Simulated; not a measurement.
**GdCu2Si2 (ThCr2Si2 type): zero-pressure volume and bulk modulus with PBE + D3(BJ)**

The task here is to estimate one member of a computed series from the others.

Program: an electronic-structure code. Level of theory: DFT PBE + D3(BJ) with U = 6 eV on Gd 4f, scalar-relativistic, plane waves, PAW. These are calculated values, not measurements.

3 further runs of the same task are left out: 1 that didn't finish, 2 set aside as unsound or not needed. Runs told in other sessions of the task aren't counted.

**The system as given**

Symmetry: I4/mmm, No. 139, tetragonal system. The conventional cell has a = 3.951 Å, b = 3.951 Å, c = 9.847 Å, α = 90.00°, β = 90.00°, γ = 90.00°. Around Gd (site symmetry 4/mmm) lie 8 Si at 3.03 Å and 8 Cu at 3.16 Å. Around Cu (site symmetry -4m2) lie 4 Si at 2.36 Å. Si (site symmetry 4mm) has 1 Si at 2.34 Å and 4 Cu at 2.36 Å and 4 Gd at 3.03 Å in its first shell of neighbours.

Coordinates:

```
CELL_PARAMETERS angstrom
-1.97544 1.97544 4.92373
1.97544 -1.97544 4.92373
1.97544 1.97544 -4.92373
ATOMIC_POSITIONS crystal
Gd 0.00000 0.00000 0.00000
Cu 0.75000 0.25000 0.50000
Cu 0.25000 0.75000 0.50000
Si 0.38140 0.38140 0.00000
Si 0.61860 0.61860 0.00000
```

At PBE+U (U_eff = 6 eV on Gd 4f), an earlier run found 5.61 GPa for this cell of 15.371 Å³/atom (8×8×8 mesh), no gap, spin moments in the atoms' spheres Gd 7.07 μB. The cell is compressed at this level.

Set-up of the first run:

Input file input.yaml:

```yaml
crystal:
  lattice:
    - [-1.9754365213, 1.9754365213, 4.9237325485]
    - [1.9754365213, -1.9754365213, 4.9237325485]
    - [1.9754365213, 1.9754365213, -4.9237325485]
  atoms:
    - { symbol: Gd, position: [0.0, 0.0, 0.0], spin: 7.78 }
    - { symbol: Cu, position: [0.75, 0.25, 0.5] }
    - { symbol: Cu, position: [0.25, 0.75, 0.5] }
    - { symbol: Si, position: [0.381398267, 0.381398267, 0.0] }
    - { symbol: Si, position: [0.618601733, 0.618601733, 0.0] }
basis:
  ecutwfc: 420
  ecutrho_ratio: 4
kpoints:
  mp_grid: { grid: [8, 8, 8] }
hamiltonian:
  xc: pbe
  dispersion: d3bj
  hubbard: { sites: [{ species: Gd, l: f, u_eff: 6.0 }] }
scf:
  occupations: { method: gaussian, width: 0.05 }
  lower_state_search: "off"
output:
  forces: true
  stress: true
  eigenvalues: true
  populations: true
magnetization:
  spin_polarized: true
relax:
  f_tol: 0.02
  max_steps: 40
  cell: { stress_tol: 0.2, fix: [volume] }
checkpoint:
  read: start.run
  write: ck
  compress: false
  write_wavefunctions: false
  write_every: 100000
```

start.run holds the state of a PBE+U run on this cell.

Started as:

```sh
$ dft run input.yaml --threads 8 --pin off --max-ram 12288MiB --backend cpu --events-out ev --progress --plain --runs-dir out
```

Steps of the session up to this table: At the given cell; Stepping to 15.433 Å³/atom; Stepping to 15.379 Å³/atom; Volume × 0.98 of the new zero; Volume × 1.02 of the new zero; Volume × 0.96 of the new zero; Volume × 1.04 of the new zero.

One table of the session follows, with a row left open; its other results are not shown here.

It belongs to the step «Energy and pressure against volume». 

| volume (Å³/atom) | energy (meV/atom) | pressure (GPa) |
| --- | --- | --- |
| 14.763 | 10.41 | 5.66 |
| 15.071 | 2.49 | 2.66 |
| 15.379 | 0.00 | -0.01 |
| 15.686 | ? | ? |
| 15.994 | 9.12 | -4.59 |

Estimate the missing values for volume (Å³/atom) = 15.686.

Worked estimate for «energy (meV/atom)». A straight line through the neighbours (15.379, 0.00) and (15.994, 9.12) gives 0.00 + (9.12 − 0.00) × (15.686 − 15.379) / (15.994 − 15.379) = 4.55; a parabola fitted to 3 rows on both sides gives 2.21.

**Answer.** energy (meV/atom): 2.39; pressure (GPa): -2.43. In «energy (meV/atom)» the line misses by +2.16 and the parabola by -0.18.

Limits of these values: Warnings in the runs' records: filled band counts differ across k points.

Run times: 8 of the runs behind this (inputs of 5 atoms) took 8 to 20 s of wall time each (median 18 s), on 8 threads of Arm Neoverse V1. For example: PBE+U fixed-volume relaxation, 20 s. The hosts were shared, so the times are rough. The program was a development build.
